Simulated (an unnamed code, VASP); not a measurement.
ZrS2: VASP beside the unnamed code

File INCAR:

```
  PREC = Accurate
  ENCUT = 520
  EDIFF = 1E-7
  ISMEAR = -1
  SIGMA = 0.02
  LREAL = F
  LASPH = T
  NELM = 100
  ALGO = Normal
  ISIF = 2
  LWAVE = F
  LCHARG = F
  GGA = PE
  NBANDS = 19
```

The input KPOINTS:

```
Automatic mesh
0
Gamma
  8 8 8
```

File POSCAR:

```
ZrS2
1.0
    0.0000000000      3.0970807417      3.1415843935
    3.0970807417      0.0000000000      3.1415843935
    3.0970807417      3.0970807417      0.0000000000
Zr S
1 2
Direct
    0.0000000000      0.0000000000      0.0000000000
    0.2500000000      0.2500000000      0.2500000000
    0.7500000000      0.7500000000      0.7500000000
```

Input for the unnamed code:

```yaml
crystal:
  lattice:
    - [0.0, 3.0970807417, 3.1415843935]
    - [3.0970807417, 0.0, 3.1415843935]
    - [3.0970807417, 3.0970807417, 0.0]
  atoms:
    - { symbol: Zr, position: [0.0, 0.0, 0.0] }
    - { symbol: S, position: [0.25, 0.25, 0.25] }
    - { symbol: S, position: [0.75, 0.75, 0.75] }
kpoints:
  mp_grid: { grid: [8, 8, 8] }
  band_path:
    path:
      - [0.0, 0.0, 0.0]
      - [0.5, 0.0, 0.5]
      - [0.625, 0.25, 0.625]
      - [0.375, 0.375, 0.75]
      - [0.5, 0.5, 0.5]
      - [0.5, 0.25, 0.75]
      - [0.525, 0.05, 0.525]
      - [-0.065592, 0.438802, 0.495605]
    npoints: 1
hamiltonian:
  xc: pbe
scf:
  occupations: { method: fermi_dirac, width: 0.02 }
  n_extra_bands: 4
output:
  forces: true
  stress: true
  eigenvalues: true
  write_density: true
  write_potential: true
  elf: true
  volumetric_format: npy
```

Change from the starting cell: epitaxial_xy strain -1.0%.

Alike in both runs: task single point; functional PBE; k mesh 8 × 8 × 8; occupations fermi-dirac, width 0.02 eV; no spin polarisation.

|  | VASP | unnamed code |
| --- | --- | --- |
| version | VASP 6.6.1 | unnamed code |
| potentials or method | VASP PAW PBE potentials, release 64 (Zr_sv, S) | plane waves, PAW |
| plane-wave cutoff (eV) | 520 | 420 |
| valence electrons in the cell | 24 | 24 |

|  | VASP | unnamed code | unnamed code less VASP |
| --- | --- | --- | --- |
| pressure (GPa) | 1.9 | 2.0 | +0.04 |
| largest component of the traceless stress (GPa) | 1.44 | 1.44 | -0.002 |

Cost of the runs:

- unnamed code: 4.6 s of wall time on 2 threads of an Arm Neoverse N1, started by `dft run input.yaml --threads 2 --pin off --max-ram 2211MiB --backend cpu --events-out ev --progress --plain --runs-dir out`.

Each run was timed once on a shared host, so it is rough. A time includes anything else that the run computed. The unnamed code was a development build. These times show the scale of the cost.
